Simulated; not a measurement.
**Calculated ¹⁷O NMR of the central transition for SiO2 with one atom moved**

Cell: a computed structure from the Materials Project (it need not be an observed phase), relaxed with PBE at fixed cell and then changed (atom 12 (O) moved by 0.05 Å).

```xyz
12
Lattice="4.9308 0.0000 0.0000 0.0000 8.1797 0.0000 -2.3780 0.0000 4.4040" Properties=species:S:1:pos:R:3 pbc="T T T"
Si    2.0087    7.6728    1.5169
Si    2.9799    4.6088    1.3670
Si    0.5441    3.5829    2.8872
Si   -0.4271    0.5190    3.0370
O     0.7988    7.7189    2.6022
O     2.4769    6.1406    1.3417
O    -0.7084    4.5014    2.4068
O     1.1146    4.1629    4.2952
O     1.7540    3.6290    1.8018
O     0.0759    2.0508    3.0623
O     3.2611    0.4116    1.9972
O     1.4381    0.1231    0.1088
```

Sites (sets of like atoms) are named by element and the number of their first atom in this list.

Level of theory: DFT, PBE, plane waves and PAW (field gradients read without the response of the frozen cores, which leaves them typically 4 to 6 % off), scalar-relativistic, 420 eV cutoff, Γ-centred 5×3×5 k-points, Fermi–Dirac smearing 0.02 eV.

¹⁷O has I = 5/2 and Q = -25.58 mb (Pyykkö 2018); at 14.1 T its Larmor frequency is ν₀ = 81.4 MHz. Only the quadrupole interaction is simulated: positions count from each site's isotropic chemical shift, and J coupling is left out, as are shift anisotropy and dipolar coupling, which fast spinning averages.

(1) Give C_Q, η, the quadrupolar product P_Q = |C_Q|(1 + η²/3)^½, the second-order isotropic shift and the breadth of the pattern (fast magic-angle spinning) for each O site.

## Answers

(1) 

```json
{"site": "O5", "first shell": "2 Si at 1.63 Å, angle 139°", "C_Q (MHz)": "-5.91", "η": "0.26", "P_Q (MHz)": "5.97", "δ_QIS (ppm)": "-32.3", "breadth (kHz)": "5.99"}
{"site": "O6", "first shell": "2 Si at 1.61 Å, angle 173°", "C_Q (MHz)": "-6.72", "η": "0.05", "P_Q (MHz)": "6.72", "δ_QIS (ppm)": "-40.9", "breadth (kHz)": "7.24"}
{"site": "O7", "first shell": "2 Si at 1.62–1.63 Å, angle 145°", "C_Q (MHz)": "-6.11", "η": "0.19", "P_Q (MHz)": "6.15", "δ_QIS (ppm)": "-34.2", "breadth (kHz)": "6.29"}
{"site": "O8", "first shell": "2 Si at 1.62–1.63 Å, angle 141°", "C_Q (MHz)": "-5.92", "η": "0.25", "P_Q (MHz)": "5.98", "δ_QIS (ppm)": "-32.4", "breadth (kHz)": "6.01"}
{"site": "O9", "first shell": "2 Si at 1.63 Å, angle 139°", "C_Q (MHz)": "-5.87", "η": "0.26", "P_Q (MHz)": "5.94", "δ_QIS (ppm)": "-31.9", "breadth (kHz)": "5.94"}
{"site": "O10", "first shell": "2 Si at 1.61 Å, angle 173°", "C_Q (MHz)": "-6.68", "η": "0.03", "P_Q (MHz)": "6.68", "δ_QIS (ppm)": "-40.4", "breadth (kHz)": "7.11"}
{"site": "O11", "first shell": "2 Si at 1.62–1.63 Å, angle 145°", "C_Q (MHz)": "-6.09", "η": "0.20", "P_Q (MHz)": "6.13", "δ_QIS (ppm)": "-34.0", "breadth (kHz)": "6.25"}
{"site": "O12", "first shell": "2 Si at 1.61–1.64 Å, angle 140°", "C_Q (MHz)": "-5.91", "η": "0.28", "P_Q (MHz)": "5.98", "δ_QIS (ppm)": "-32.4", "breadth (kHz)": "6.04"}
```

δ_QIS = −(ν_Q²/30ν₀²)[I(I+1) − 3/4](1 + η²/3) × 10⁶ ppm with ν_Q = 3|C_Q|/[2I(2I−1)]; it falls as 1/B₀² in ppm, and the breadth as 1/B₀ in kHz.

At O5, O7, O8, O9, O11 and O12 V_zz runs parallel to the line that joins its two neighbours (within 2°) in each case. At O6 and O10 V_zz points along the line of its two bonds (within 1°) in each case.

The atoms aren't relaxed after the move (largest force 1.0 eV/Å).

Time and hardware: the run behind this (12 atoms in its input) took 22 s of wall time on one thread of Intel Xeon Platinum 8488C (Sapphire Rapids), with a peak memory of 0.54 GiB. Command: `dft run input.yaml --threads 1 --pin off --max-ram 3072MiB --backend cpu --events-out ev --progress --plain --runs-dir out`. The host was shared, and the program was a development build.
